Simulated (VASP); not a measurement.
The system is Lu2Se3.

```
Lu Se
1.0
     4.05058    0.00000    0.00000
    -2.02529    3.50791    0.00000
     0.00000    0.00000   10.60520
Lu Se
2 3
Direct
  0.66667 0.33333 0.17519
  0.33333 0.66667 0.82481
  0.66667 0.33333 0.69599
  0.33333 0.66667 0.30401
  0.00000 0.00000 0.00000
```

The cell was built by a generator and needn't be a form met in nature.

Base run:

| Quantity | Value |
| --- | --- |
| Program | VASP 6.6.1 |
| Functional | revPBE |
| Potentials or basis | VASP PAW PBE potentials, release 64 (Lu, Se) |
| Cutoff | 520 eV |
| k mesh | 6 × 6 × 3 |
| Occupations | fermi-dirac, width 0.05 eV |
| Spin | no spin polarisation |

Its results: band gap on the k mesh 1.99 eV, indirect (least direct gap 2.63 eV); pressure 1.5 GPa; largest force 0.152 eV/Å.

Problem. The run is repeated on the same cell with these changes: functional from revPBE to r2SCAN. What comes out?

Solution. Band gap on the k mesh 2.36 eV, indirect (least direct gap 3.04 eV); pressure -0.7 GPa; largest force 0.140 eV/Å.

r2SCAN gives the wider gap, since meta-GGAs in the generalised Kohn-Sham scheme recover part of the derivative discontinuity.

Caveats: the PAW data sets were made with another functional, which shifts forces and pressure a little; spin-orbit coupling is left out, which moves the levels of the heavy elements; this functional lacks dispersion, which binds the layers, so the pressure and a relaxed spacing across them are unreliable (some runs).

A k mesh can miss the band edges.

Wall times with 5 atoms in the input: revPBE band structure, 9.5 min; r2SCAN band structure, 33 min. They ran on one MPI rank of Intel Xeon Platinum 8488C (Sapphire Rapids). Launch command: `mpirun -np 1 vasp_std > vasp.out`. The times give a sense of scale, and aren't a controlled comparison. The hosts were shared with other jobs.
